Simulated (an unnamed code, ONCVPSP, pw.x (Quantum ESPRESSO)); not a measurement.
From atom to crystal: ONCV potential for tantalum

tantalum (Ta), optimised norm-conserving Vanderbilt (ONCV), made with ONCVPSP 4.0.1.1 (patched build) (LDA (Perdew-Wang 92), scalar-relativistic). Core [Kr] 4d10 4f14, reference 5s2 5p6 5d3 6s2. Waves: 5s+6s: rc 1.65 bohr, ncon 3, nbas 7, qcut 8.3 1/bohr, 2 projectors; 5p: rc 2.00 bohr, ncon 4, nbas 8, qcut 8.6 1/bohr, 2 projectors, debl 2.8 Ha; 5d: rc 2.60 bohr, ncon 4, nbas 8, qcut 6.1 1/bohr, 1 projector. Local part: polynomial inside 1.65 bohr (lpopt 5, dvloc0 0 Ha). Core correction: none.

Crystal test: fcc Ta in pw.x 7.5, no spin, 14³ k-points, Fermi–Dirac smearing 0.01 Ry, cutoffs 65/260 Ry. The reference is all-electron LAPW (unnamed code) with the same functional, mesh and smearing; V0 and B0 come from Birch–Murnaghan fits to the pressures at five volumes. Errors are pseudo minus all-electron; Δ is the rms difference of the E(V) curves that follow from these fits, minima aligned, over ±6 % about the mean V0. Mesh and smearing are coarse, so the numbers serve the comparison and aren't converged zero-temperature values; the lattice is a test structure that the element need not adopt.

All-electron: a0 = 4.141 Å (V0 = 17.76 Å³/atom), B0 = 207.3 GPa.

Problem. How far does the potential miss the all-electron equation of state?

Solution. mean pressure error (GPa): -3.06; a0 (Å): 4.120; a0 error (%): -0.51; B0 error (%): -0.9; Δ (meV/atom): 12.3.

| V (Å³/atom) | P all-electron (GPa) | P pseudo (GPa) |
| --- | --- | --- |
| 16.944 | 10.56 | 6.81 |
| 17.390 | 4.48 | 1.12 |
| 17.836 | -0.93 | -3.95 |
| 18.282 | -5.75 | -8.47 |
| 18.728 | -10.03 | -12.50 |

Problem. At the middle volume, how do free energy and pressure move when the wave cutoff is lowered (ecutrho kept at four times it)?

Solution.

```
cutoff (Ry)  shift of F (meV/atom)  shift of P (GPa)
         29                +2277.2            -62.86
         39                 +362.7            -17.61
         52                  +14.3             -1.30
```

The run at the middle volume (104 k-points, 6 iterations) took about 12 s on one core of a shared host (Intel(R) Xeon(R) Platinum 8488C, 192 threads, 744 GiB, load 64).
